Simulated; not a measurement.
Level of theory: DFT PBE, scalar-relativistic, plane waves, PAW. Cutoff 420 eV, Γ-centred meshes of about 0.25 Å⁻¹ or finer for metals and 0.3 Å⁻¹ for insulators (2π included), Gaussian smearing. No spin polarisation.

Temperature and zero-point effects are left out.

Two relaxed structures of Zn₂O:

A.

```
Zn O
1.0
     3.16918    0.00000    0.00000
    -1.58459    2.74459    0.00000
     0.00000    0.00000    9.57048
Zn O
4 2
Direct
  0.33333 0.66667 0.27328
  0.66667 0.33333 0.56788
  0.00000 0.00000 0.98741
  0.33333 0.66667 0.79113
  0.00000 0.00000 0.19188
  0.33333 0.66667 0.47742
```

B.

```
Zn O
1.0
     3.02146    0.00000    0.00000
    -1.51073    2.61666    0.00000
     0.00000    0.00000    4.62653
Zn O
2 1
Cartesian
  1.5107 0.8722 3.3211
  0.0000 1.7444 1.3055
  0.0000 0.0000 0.0000
```

**Question.** Which form is favoured at zero pressure, and by what margin per atom?

**Answer.** A is lower, by 75 meV/atom. A has space group P3m1 (No. 156), 13.9 Å³/atom and no gap on its mesh; B has the anti-cadmium iodide type, space group P-3m1 (No. 164), 12.2 Å³/atom and no gap. Counting O atoms around Zn (those within 1.25 times the shortest such distance or 1.15 times the sum of covalent radii; the shortest distance is added where it is long for a bond; a slash parts the counts of unlike sites), A has Zn 1/1 from 3.0 Å/3/4 and B has Zn 3. The lower one is the more open, so pressure narrows the difference. In A, Zn on its first site is surrounded by 4 O at 1.95–1.99 Å; Zn on its second site has 3 O at 2.02 Å and 3 Zn at 2.81 Å; around O on its first site lie 4 Zn at 1.96–1.99 Å; 3 more sites not described. In B, Zn has 3 O at 2.18 Å and 3 Zn at 2.67 Å; O is surrounded by 6 Zn at 2.18 Å. Both come from trial cells of a structure search.

Trial moments fell under 0.15 μB along the way in P3m1 and P-3m1; another start might hold them. With atoms moved at random, A ended within 5 meV/atom of its own energy, in a cell of lower symmetry. With atoms moved at random, B came back.

Wall time of the runs, where recorded: PBE single point (4 runs, 3 to 6 atoms), 8.3 to 35 s each on one thread; PBE cell relaxation (2 runs, 3 to 6 atoms), 46 s to 5.6 min each on one thread; PBE phonon run, 32 min on 3 threads. They ran on Intel Xeon at 2.5 GHz (Skylake/Cascade Lake). Launch command of the longest: `dft run input.yaml --threads 3 --pin off --max-ram 7680MiB --backend cpu --events-out ev --progress --plain --runs-dir out`. This isn't a like-for-like benchmark. The hosts were shared with other jobs. The program was a development build.
